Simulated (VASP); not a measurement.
# ZnN₂H₄: constrained RPA: how the levels kept from screening move one pair's Coulomb integrals

ZnN₂H₄, molecule in box, 7 atoms in the cell. PBE, constrained RPA for the effective Coulomb interaction; PAW potentials N_GW, Zn_GW, H_GW (PBE set).

Room added around the molecule (Å): 8; Target states: HOMO and LUMO; Empty bands asked for: 403; Cutoff of the response function (eV): 80.

## Input

INCAR.step1:
```
SYSTEM = ZnH4N2
ENCUT    = 420            ! plane-wave cutoff, eV
PREC     = Accurate       ! precision mode
ISMEAR   = -1             ! smearing method
SIGMA    = 0.02           ! smearing width, eV
LASPH    = .TRUE.         ! aspherical terms in the spheres
EDIFF    = 1E-7           ! SCF threshold, eV
GGA      = PE             ! functional
ALGO     = Normal         ! electronic algorithm
NELM     = 150            ! most SCF steps
LWAVE    = .TRUE.         ! write WAVECAR
LCHARG   = .FALSE.        ! write CHGCAR
```

INCAR.step2, as INCAR.step1 but for:
```
- NELM = 150
+ NELM = 40
+ NELMIN = 12
+ NBANDS = 416
+ LOPTICS = .TRUE.
```

INCAR.step3:
```
SYSTEM = ZnH4N2
ENCUT    = 420            ! plane-wave cutoff, eV
PREC     = Accurate       ! precision mode
ISMEAR   = -1             ! smearing method
SIGMA    = 0.02           ! smearing width, eV
LASPH    = .TRUE.         ! aspherical terms in the spheres
GGA      = PE             ! functional
ALGO     = CRPA           ! electronic algorithm
NBANDS   = 416            ! bands
ENCUTGW  = 80             ! cutoff of the response function
PRECFOCK = Fast         
LOCALIZED_BASIS= BLOCH        
LWAVE    = .FALSE.        ! write WAVECAR
LCHARG   = .FALSE.        ! write CHGCAR
NTARGET_STATES= 13 14         
```

INCAR.step4, as INCAR.step3 but for:
```
+ NCRPA_BANDS = 13 14
```

INCAR.step5 to INCAR.step6 change the same tag again: NCRPA_BANDS = 12 13 14 15, 11 12 13 14 15 16.

KPOINTS:
```
k-points
0
Gamma
  1 1 1
```

POSCAR:
```
ZnH4N2
1.0
   12.4600000000      0.0000000000      0.0000000000
    0.0000000000      9.3400000000      0.0000000000
    0.0000000000      0.0000000000     11.5100000000
N Zn H
2 1 4
Direct
    0.3913081900      0.4860224900      0.4067549900
    0.6345907000      0.5180781600      0.5763466600
    0.5088924600      0.5036884400      0.4981711500
    0.3210593900      0.4609582400      0.4454430900
    0.3772792900      0.5634421800      0.3474413600
    0.6789406100      0.4284207700      0.5862076500
    0.6343900400      0.5715792300      0.6525586400
```

Commands (each step's output is kept before the next begins):
```
cat potpaw_PBE.64/N_GW/POTCAR potpaw_PBE.64/Zn_GW/POTCAR potpaw_PBE.64/H_GW/POTCAR > POTCAR
cp INCAR.step1 INCAR
mpirun -np 4 vasp_std > vasp.out
cp INCAR.step2 INCAR
mpirun -np 4 vasp_std > vasp.out
cp INCAR.step3 INCAR
mpirun -np 4 vasp_std > vasp.out
rm WFULL*.tmp
cp INCAR.step4 INCAR
mpirun -np 4 vasp_std > vasp.out
rm WFULL*.tmp
cp INCAR.step5 INCAR
mpirun -np 4 vasp_std > vasp.out
rm WFULL*.tmp
cp INCAR.step6 INCAR
mpirun -np 4 vasp_std > vasp.out
```

## Result

- Smallest screened Coulomb mean in the table (eV): 5.42
- Largest (eV): 5.51

The same integrals with different levels kept from screening:

| Transitions left out of the screening | Number of target states | Screened Coulomb mean (eV) | Screened exchange between states (eV) | Bare exchange between states (eV) |
|---|---|---|---|---|
| nothing | 2 | 5.42 | 0.16 | 0.29 |
| HOMO and LUMO (bands 13 to 14) | 2 | 5.44 | 0.17 | 0.29 |
| HOMO-1 to LUMO+1 (bands 12 to 15) | 2 | 5.47 | 0.17 | 0.29 |
| HOMO-2 to LUMO+2 (bands 11 to 16) | 2 | 5.51 | 0.18 | 0.29 |

Target levels:

| Band | Energy (eV) | Occupation |
|---|---|---|
| 13 | -5.28 | 1.00 |
| 14 | -1.19 | 0.00 |

Limits: another level lies only 0.11 eV from the targets, so small changes of the settings can swap it in.

VASP 6.6.1 took 258 s on 4 cores (Intel Xeon Platinum 8259CL @ 2.50GHz (Skylake/Cascade Lake)), a shared host.
